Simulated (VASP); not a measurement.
# AlAs in VASP: one cell, several levels of theory

AlAs in the zincblende structure, under +1.0 % strain along z alone is computed at one geometry. Runs: PBE, r2SCAN. The results are then set beside those of the unnamed code for the same cell.

Program: VASP 6.6.1. PAW datasets, plane waves. The values are computed, spin-unpolarised, and not measurements.

**1. The structure to begin with**

The cell comes from an earlier relaxation with r2SCAN in another program, then strained, with the atoms relaxed again.

The symmetry is I-4m2 (No. 119, tetragonal); conventional cell a = 4.015 Å, c = 5.735 Å, 23.11 Å³ an atom. Around Al lie 4 As at 2.47 Å; around As lie 4 Al at 2.47 Å.

Coordinates:

```cif
data_structure
_symmetry_space_group_name_H-M 'P 1'
_symmetry_Int_Tables_number 1
_cell_length_a 4.0350
_cell_length_b 4.0350
_cell_length_c 4.0148
_cell_angle_alpha 60.165
_cell_angle_beta 60.165
_cell_angle_gamma 59.670
_cell_volume 46.22
loop_
_atom_site_label
_atom_site_type_symbol
_atom_site_fract_x
_atom_site_fract_y
_atom_site_fract_z
_atom_site_occupancy
Al1 Al 0.00000 0.00000 0.00000 1
As1 As 0.25000 0.25000 0.25000 1
```

**2. Single point with PBE**

File INCAR:

```
ENCUT = 520.000000
SIGMA = 0.020000
EDIFF = 1.00e-07
GGA = PE
PREC = Accurate
IBRION = -1
ISIF = 2
ISMEAR = -1
NBANDS = 11
NELM = 120
NSW = 0
LASPH = .TRUE.
LCHARG = .FALSE.
LWAVE = .FALSE.
LREAL = .FALSE.
```

File KPOINTS:

```
KPOINTS created by Atomic Simulation Environment
0
Gamma
8 8 8
0 0 0
```

File KPOINTS_OPT:

```
special points
7
Reciprocal
0.0000000000 0.0000000000 0.0000000000 1
-0.5000000000 -0.5000000000 0.0000000000 1
-0.3750000000 -0.3750000000 0.2500000000 1
-0.3750000000 0.0000000000 0.3750000000 1
0.0000000000 0.0000000000 0.5000000000 1
-0.5000000000 -0.2500000000 0.2500000000 1
0.0000000000 0.5000000000 0.5000000000 1
```

File POSCAR:

```
Al As
 1.0000000000000000
     0.0000000000000000    2.8389246376999999    2.8673138841000001
     2.8389246376999999    0.0000000000000000    2.8673138841000001
     2.8389246376999999    2.8389246376999999    0.0000000000000000
 Al  As
   1   1
Cartesian
  0.0000000000000000  0.0000000000000000  0.0000000000000000
  1.4194623188500000  1.4194623188500000  1.4336569420499998
```

The run uses the recommended PBE PAW datasets (8 valence electrons a neutral cell).

Launch:

```console
$ mpirun -np 1 vasp_std
```

Standard output, without the iteration lines:

```text
POSCAR found type information on POSCAR AlAs
 POSCAR found :  2 types and       2 ions
 LDA part: xc-table for (Slater+PW92), standard interpolation
 POSCAR, INCAR and KPOINTS ok, starting setup
 FFT: planning ... GRIDC
 FFT: planning ... GRID_SOFT
 FFT: planning ... GRID
 WAVECAR not read
 entering main loop
 Start KPOINTS_OPT (optional k-point list driver)
k-point batch [1-7\7]
```

OSZICAR:

```text
N       E                     dE             d eps       ncg     rms          rms(c)
DAV:   1     0.141200840800E+02    0.14120E+02   -0.29272E+03  1306   0.539E+02
DAV:   2    -0.856567148432E+01   -0.22686E+02   -0.21319E+02  1669   0.877E+01
DAV:   3    -0.959427842806E+01   -0.10286E+01   -0.10263E+01  1647   0.184E+01
DAV:   4    -0.960228839032E+01   -0.80100E-02   -0.80093E-02  1514   0.193E+00
DAV:   5    -0.960243636527E+01   -0.14797E-03   -0.14797E-03  1587   0.255E-01    0.317E+00
DAV:   6    -0.941483649127E+01    0.18760E+00   -0.33901E-01  1439   0.209E+00    0.183E+00
DAV:   7    -0.938308998054E+01    0.31747E-01   -0.16475E-01  1493   0.159E+00    0.676E-01
DAV:   8    -0.938368286534E+01   -0.59288E-03   -0.11186E-02  1421   0.492E-01    0.110E-01
DAV:   9    -0.938379222277E+01   -0.10936E-03   -0.41583E-04  1586   0.116E-01    0.618E-02
DAV:  10    -0.938393010805E+01   -0.13789E-03   -0.18646E-04  1448   0.728E-02    0.712E-03
DAV:  11    -0.938393374101E+01   -0.36330E-05   -0.20920E-05  1560   0.194E-02    0.572E-03
DAV:  12    -0.938393369962E+01    0.41390E-07   -0.20015E-06  1515   0.690E-03    0.175E-03
DAV:  13    -0.938393390013E+01   -0.20051E-06   -0.20246E-07  1556   0.235E-03    0.147E-03
DAV:  14    -0.938393388663E+01    0.13499E-07   -0.30737E-08   827   0.767E-04
   1 F= -.93839339E+01 E0= -.93839339E+01  d E =-.242653E-10
       N       E                     dE             ncg
DAV:   1     0.826200884065E+03   -0.15217E+04      154
DAV:   2     0.671842939488E+03   -0.15436E+03      207
DAV:   3     0.666367009291E+03   -0.54759E+01      216
DAV:   4     0.666335101747E+03   -0.31908E-01      192
DAV:   5     0.666334504882E+03   -0.59686E-03      194
DAV:   6     0.666334486254E+03   -0.18628E-04      189
DAV:   7     0.666334485591E+03   -0.66238E-06      213
DAV:   8     0.666334485573E+03   -0.18529E-07      165
```

The lines after F= are the extra pass for the points of KPOINTS_OPT, at fixed density; their E is not a total energy.

From OUTCAR:

```text
k-points           NKPTS =     59   k-points in BZ     NKDIM =     59   number of bands    NBANDS=     11

   NELECT =       8.0000    total number of electrons

   dimension x,y,z NGX =    30 NGY =   30 NGZ =   30
   dimension x,y,z NGXF=    60 NGYF=   60 NGZF=   60

  energy-cutoff  :      520.00
  volume of cell :       46.22
      direct lattice vectors                 reciprocal lattice vectors
     0.000000000  2.838924638  2.867313884    -0.176123027  0.176123027  0.174379234
     2.838924638  0.000000000  2.867313884     0.176123027 -0.176123027  0.174379234
     2.838924638  2.838924638  0.000000000     0.176123027  0.176123027 -0.174379234

 k-points in reciprocal lattice and weights: KPOINTS created by Atomic Simulation Env
   0.00000000  0.00000000  0.00000000       0.002
   0.12500000  0.00000000  0.00000000       0.016
   0.25000000  0.00000000  0.00000000       0.016
   0.37500000 -0.00000000  0.00000000       0.016
   0.50000000  0.00000000  0.00000000       0.008
   0.12500000  0.12500000  0.00000000       0.004
   0.25000000  0.12500000  0.00000000       0.016
   0.37500000  0.12500000  0.00000000       0.016
[... 51 more k-points ...]

 E-fermi :   4.1204

 k-point     1 :       0.0000    0.0000    0.0000
  band No.  band energies     occupation
      1      -8.0298      2.00000
      2       3.6969      2.00000
      3       3.7462      2.00000
      4       3.7462      2.00000
      5       5.6398      0.00000
      6       7.9794      0.00000
      7       7.9794      0.00000
      8       7.9957      0.00000
      9      12.4983      0.00000
     10      12.6134      0.00000
     11      12.7936      0.00000

 k-point     2 :       0.1250    0.0000    0.0000
  band No.  band energies     occupation
      1      -7.8806      2.00000
      2       2.3049      2.00000
      3       3.5509      2.00000
      4       3.5925      2.00000
      5       6.4127      0.00000
      6       8.2586      0.00000
      7       8.2590      0.00000
      8       8.3715      0.00000
      9      12.0435      0.00000
     10      12.1799      0.00000
     11      13.2197      0.00000

 k-point     3 :       0.2500    0.0000    0.0000
  band No.  band energies     occupation
      1      -7.4672      2.00000
      2       0.3777      2.00000
      3       3.2292      2.00000
      4       3.2885      2.00000
      5       6.2660      0.00000
      6       8.5880      0.00000
      7       8.6225      0.00000
      8      10.0725      0.00000
      9      11.9846      0.00000
     10      12.0263      0.00000
     11      13.0740      0.00000

 k-point     4 :       0.3750   -0.0000    0.0000
  band No.  band energies     occupation
      1      -6.9349      2.00000
      2      -1.1390      2.00000
      3       2.9717      2.00000
      4       3.0456      2.00000
      5       5.9286      0.00000
      6       8.4723      0.00000
      7       8.5416      0.00000
      8      11.3814      0.00000
      9      13.2519      0.00000
     10      13.2560      0.00000
     11      13.3921      0.00000

 k-point     5 :       0.5000    0.0000    0.0000
  band No.  band energies     occupation
      1      -6.6523      2.00000
      2      -1.7588      2.00000
      3       2.8780      2.00000
      4       2.9574      2.00000
      5       5.8002      0.00000
      6       8.3592      0.00000
      7       8.4347      0.00000
      8      11.4451      0.00000
      9      14.7573      0.00000
     10      15.1594      0.00000
     11      15.2590      0.00000

 k-point     6 :       0.1250    0.1250    0.0000
  band No.  band energies     occupation
      1      -7.8328      2.00000
      2       2.3145      2.00000
      3       3.2647      2.00000
      4       3.2647      2.00000
      5       7.0588      0.00000
      6       7.3727      0.00000
      7       8.7709      0.00000
      8       8.7709      0.00000
      9      10.9954      0.00000
     10      13.0608      0.00000
     11      13.5612      0.00000

 k-point     7 :       0.2500    0.1250    0.0000
  band No.  band energies     occupation
      1      -7.5071      2.00000
      2       0.8613      2.00000
      3       2.8921      2.00000
      4       2.8930      2.00000
      5       7.0509      0.00000
      6       7.7971      0.00000
      7       9.3095      0.00000
      8       9.3893      0.00000
      9      11.1577      0.00000
     10      13.0638      0.00000
     11      14.3210      0.00000

[... the tables of k-points 8 to 59 left out ...]

  Total        0.4358576      0.4358576      0.2761066      0.0000000      0.0000000      0.0000000
  in kB       15.1092275     15.1092275      9.5713760      0.0000000      0.0000000      0.0000000
  external PRESSURE =      13.2632770 kB  Pullay stress =       0.0000000 kB

 POSITION                                       TOTAL-FORCE (eV/Angst)
 -----------------------------------------------------------------------------------
      0.00000      0.00000      0.00000        -0.000000     -0.000000     -0.000000
      1.41946      1.41946      1.43366         0.000000      0.000000      0.000000
 -----------------------------------------------------------------------------------
    total drift:                               -0.000000     -0.000000     -0.000000

  FREE ENERGIE OF THE ION-ELECTRON SYSTEM (eV)
  ---------------------------------------------------
  free  energy   TOTEN  =        -9.3839338866 eV

  energy  without entropy=       -9.3839338866  energy(sigma->0) =       -9.38393389
```

Hardware: 1 MPI rank of Intel Xeon Platinum 8488C, shared host.

The levels at the points of KPOINTS_OPT are read from vasprun.xml.

Near the gap, in eV above the top of the last filled band v; c is the band after it:

```
point    v−1      v     c   c+1
    Γ   0.00   0.00  1.89  4.23
    X  -2.10  -2.10  1.48  2.34
    U  -3.35  -1.74  2.28  4.99
    K  -3.35  -1.81  2.21  4.87
    L  -0.87  -0.79  2.05  4.61
    W  -3.12  -2.78  4.33  5.56
```

Gap with PBE: 1.44 eV, valence top at Γ, conduction bottom at (0.00, 0.50, 0.50). Least direct gap: 1.89 eV. Pressure: 1.33 GPa; the forces vanish within 0.01 eV/Å.

**3. r2SCAN at this geometry**

File INCAR:

```
ENCUT = 520.000000
SIGMA = 0.010000
EDIFF = 1.00e-07
ALGO = Normal
METAGGA = R2SCAN
PREC = Accurate
IBRION = -1
ISIF = 2
ISMEAR = 0
NBANDS = 11
NELM = 120
NSW = 0
LASPH = .TRUE.
LCHARG = .FALSE.
LWAVE = .FALSE.
LREAL = .FALSE.
```

KPOINTS is that of step 2.

KPOINTS_OPT is that of step 2.

POSCAR is that of step 2.

Launch:

```console
$ mpirun -np 1 vasp_std
```

Standard output, without the iteration lines:

```text
POSCAR found type information on POSCAR AlAs
 POSCAR found :  2 types and       2 ions
 -----------------------------------------------------------------------------
|                                                                             |
|                                                                             |
|     You enforced a specific xc type in the INCAR file but a different       |
|     I HOPE YOU KNOW WHAT YOU ARE DOING!                                     |
|                                                                             |
 -----------------------------------------------------------------------------

 LDA part: xc-table for (None), standard interpolation
 POSCAR, INCAR and KPOINTS ok, starting setup
 FFT: planning ... GRIDC
 FFT: planning ... GRID_SOFT
 FFT: planning ... GRID
 WAVECAR not read
 entering main loop
 Start KPOINTS_OPT (optional k-point list driver)
k-point batch [1-7\7]
```

OSZICAR:

```text
N       E                     dE             d eps       ncg     rms          rms(c)
DAV:   1     0.830289687461E+00    0.83029E+00   -0.30269E+03  1306   0.557E+02
DAV:   2    -0.228542969511E+02   -0.23685E+02   -0.22211E+02  1661   0.910E+01
DAV:   3    -0.239338663811E+02   -0.10796E+01   -0.10772E+01  1644   0.193E+01
DAV:   4    -0.239420141005E+02   -0.81477E-02   -0.81471E-02  1514   0.199E+00
DAV:   5    -0.239421707260E+02   -0.15663E-03   -0.15662E-03  1595   0.269E-01    0.430E+00
DAV:   6    -0.226836554450E+02    0.12585E+01   -0.63790E-01  1447   0.352E+00    0.249E+00
DAV:   7    -0.226873960690E+02   -0.37406E-02   -0.17943E-01  1448   0.195E+00    0.103E+00
DAV:   8    -0.226936565471E+02   -0.62605E-02   -0.11721E-02  1625   0.675E-01    0.185E-01
DAV:   9    -0.226935414955E+02    0.11505E-03   -0.12674E-03  1526   0.156E-01    0.127E-01
DAV:  10    -0.226935844132E+02   -0.42918E-04   -0.12812E-04  1529   0.857E-02    0.399E-02
DAV:  11    -0.226935813162E+02    0.30970E-05   -0.91737E-06  1482   0.147E-02    0.202E-02
DAV:  12    -0.226935825296E+02   -0.12134E-05   -0.51110E-06  1514   0.924E-03    0.385E-03
DAV:  13    -0.226935827052E+02   -0.17560E-06   -0.80871E-07  1432   0.377E-03    0.731E-04
DAV:  14    -0.226935826144E+02    0.90780E-07   -0.26722E-08   835   0.103E-03
   1 F= -.22693583E+02 E0= -.22693583E+02  d E =-.746893E-44
       N       E                     dE             ncg
DAV:   1     0.815135801712E+03   -0.15328E+04      154
DAV:   2     0.651510628091E+03   -0.16363E+03      207
DAV:   3     0.645865970074E+03   -0.56447E+01      216
DAV:   4     0.645832111268E+03   -0.33859E-01      195
DAV:   5     0.645831392874E+03   -0.71839E-03      186
DAV:   6     0.645831368172E+03   -0.24702E-04      211
DAV:   7     0.645831367228E+03   -0.94359E-06      186
DAV:   8     0.645831367193E+03   -0.35044E-07      195
```

Parts of OUTCAR:

```text
k-points           NKPTS =     59   k-points in BZ     NKDIM =     59   number of bands    NBANDS=     11

   NELECT =       8.0000    total number of electrons

   dimension x,y,z NGX =    30 NGY =   30 NGZ =   30
   dimension x,y,z NGXF=    60 NGYF=   60 NGZF=   60

  energy-cutoff  :      520.00
  volume of cell :       46.22
      direct lattice vectors                 reciprocal lattice vectors
     0.000000000  2.838924638  2.867313884    -0.176123027  0.176123027  0.174379234
     2.838924638  0.000000000  2.867313884     0.176123027 -0.176123027  0.174379234
     2.838924638  2.838924638  0.000000000     0.176123027  0.176123027 -0.174379234

 k-points in reciprocal lattice and weights: KPOINTS created by Atomic Simulation Env
   0.00000000  0.00000000  0.00000000       0.002
   0.12500000  0.00000000  0.00000000       0.016
   0.25000000  0.00000000  0.00000000       0.016
   0.37500000 -0.00000000  0.00000000       0.016
   0.50000000  0.00000000  0.00000000       0.008
   0.12500000  0.12500000  0.00000000       0.004
   0.25000000  0.12500000  0.00000000       0.016
   0.37500000  0.12500000  0.00000000       0.016
[... 51 more k-points ...]

 E-fermi :   3.6182

 k-point     1 :       0.0000    0.0000    0.0000
  band No.  band energies     occupation
      1      -8.7060      2.00000
      2       3.4713      2.00000
      3       3.5229      2.00000
      4       3.5229      2.00000
      5       6.0494      0.00000
      6       8.1751      0.00000
      7       8.1751      0.00000
      8       8.1929      0.00000
      9      12.8948      0.00000
     10      13.0819      0.00000
     11      13.1358      0.00000

 k-point     2 :       0.1250    0.0000    0.0000
  band No.  band energies     occupation
      1      -8.5496      2.00000
      2       2.1211      2.00000
      3       3.3230      2.00000
      4       3.3665      2.00000
      5       6.7467      0.00000
      6       8.4662      0.00000
      7       8.4681      0.00000
      8       8.6221      0.00000
      9      12.3398      0.00000
     10      12.4812      0.00000
     11      13.8514      0.00000

 k-point     3 :       0.2500    0.0000    0.0000
  band No.  band energies     occupation
      1      -8.1165      2.00000
      2       0.1272      2.00000
      3       2.9919      2.00000
      4       3.0541      2.00000
      5       6.5560      0.00000
      6       8.8063      0.00000
      7       8.8420      0.00000
      8      10.4531      0.00000
      9      12.3061      0.00000
     10      12.3470      0.00000
     11      13.6156      0.00000

 k-point     4 :       0.3750   -0.0000    0.0000
  band No.  band energies     occupation
      1      -7.5594      2.00000
      2      -1.4576      2.00000
      3       2.7245      2.00000
      4       2.8020      2.00000
      5       6.2070      0.00000
      6       8.6773      0.00000
      7       8.7491      0.00000
      8      11.7982      0.00000
      9      13.6573      0.00000
     10      13.6908      0.00000
     11      13.9525      0.00000

 k-point     5 :       0.5000    0.0000    0.0000
  band No.  band energies     occupation
      1      -7.2641      2.00000
      2      -2.1059      2.00000
      3       2.6266      2.00000
      4       2.7099      2.00000
      5       6.0754      0.00000
      6       8.5567      0.00000
      7       8.6345      0.00000
      8      11.8622      0.00000
      9      15.3972      0.00000
     10      15.7321      0.00000
     11      15.8413      0.00000

 k-point     6 :       0.1250    0.1250    0.0000
  band No.  band energies     occupation
      1      -8.4995      2.00000
      2       2.1517      2.00000
      3       3.0333      2.00000
      4       3.0333      2.00000
      5       7.3971      0.00000
      6       7.5755      0.00000
      7       8.9980      0.00000
      8       8.9980      0.00000
      9      11.2867      0.00000
     10      13.3660      0.00000
     11      14.2070      0.00000

 k-point     7 :       0.2500    0.1250    0.0000
  band No.  band energies     occupation
      1      -8.1582      2.00000
      2       0.6401      2.00000
      3       2.6504      2.00000
      4       2.6667      2.00000
      5       7.2818      0.00000
      6       8.0815      0.00000
      7       9.5633      0.00000
      8       9.6454      0.00000
      9      11.5225      0.00000
     10      13.4076      0.00000
     11      14.9165      0.00000

[... the tables of k-points 8 to 59 left out ...]

  Total       -0.1658565     -0.1658565     -0.3470168      0.0000000     -0.0000000     -0.0000000
  in kB       -5.7495010     -5.7495010    -12.0295135      0.0000000     -0.0000000     -0.0000000
  external PRESSURE =      -7.8428385 kB  Pullay stress =       0.0000000 kB

 POSITION                                       TOTAL-FORCE (eV/Angst)
 -----------------------------------------------------------------------------------
      0.00000      0.00000      0.00000        -0.000000      0.000000     -0.000000
      1.41946      1.41946      1.43366         0.000000      0.000000      0.000000
 -----------------------------------------------------------------------------------
    total drift:                               -0.000002     -0.000002     -0.000002

  FREE ENERGIE OF THE ION-ELECTRON SYSTEM (eV)
  ---------------------------------------------------
  free  energy   TOTEN  =       -22.6935826144 eV

  energy  without entropy=      -22.6935826144  energy(sigma->0) =      -22.69358261
```

Hardware: 1 MPI rank of Intel Xeon Platinum 8488C, shared host.

The levels at the points of KPOINTS_OPT are read from vasprun.xml.

Band energies at the special points (eV, zero at the top of v, the last band that the electrons fill by count):

```
point    v−1      v     c   c+1
    Γ   0.00   0.00  2.53  4.65
    X  -2.17  -2.17  1.84  2.73
    U  -3.44  -1.79  2.66  5.46
    K  -3.44  -1.86  2.59  5.34
    L  -0.90  -0.81  2.55  5.03
    W  -3.21  -2.83  4.72  6.09
```

r2SCAN gives an indirect gap of 1.79 eV, from Γ to (0.00, 0.50, 0.50); the least direct gap is 2.53 eV. Pressure: -0.78 GPa; the forces vanish within 0.01 eV/Å.

**4. Summary**

| level | gap (eV) | pressure (GPa) | unnamed code: gap (eV) | unnamed code: pressure (GPa) |
| --- | --- | --- | --- | --- |
| PBE | 1.44 | 1.33 | 1.44 | 1.16 |
| r2SCAN | 1.79 | -0.78 | 1.80 | -0.74 |

The gap runs from 1.44 eV (PBE) to 1.79 eV (r2SCAN). The pressure is highest with PBE (1.3 GPa) and lowest with r2SCAN (-0.8 GPa), which orders the cells that they would relax to. The two programs agree on the gap within 0.02 eV, far less than the spread between functionals. Each program uses its own PAW datasets and cutoff. VASP's cell holds 8 valence electrons and the unnamed code's 18.

Wall-clock times with 2 atoms in the input: PBE single point, 25 s; r2SCAN single point, 93 s. They ran on one MPI rank of Intel Xeon Platinum 8488C. This isn't a like-for-like benchmark. The machines were shared, so the times are rough.
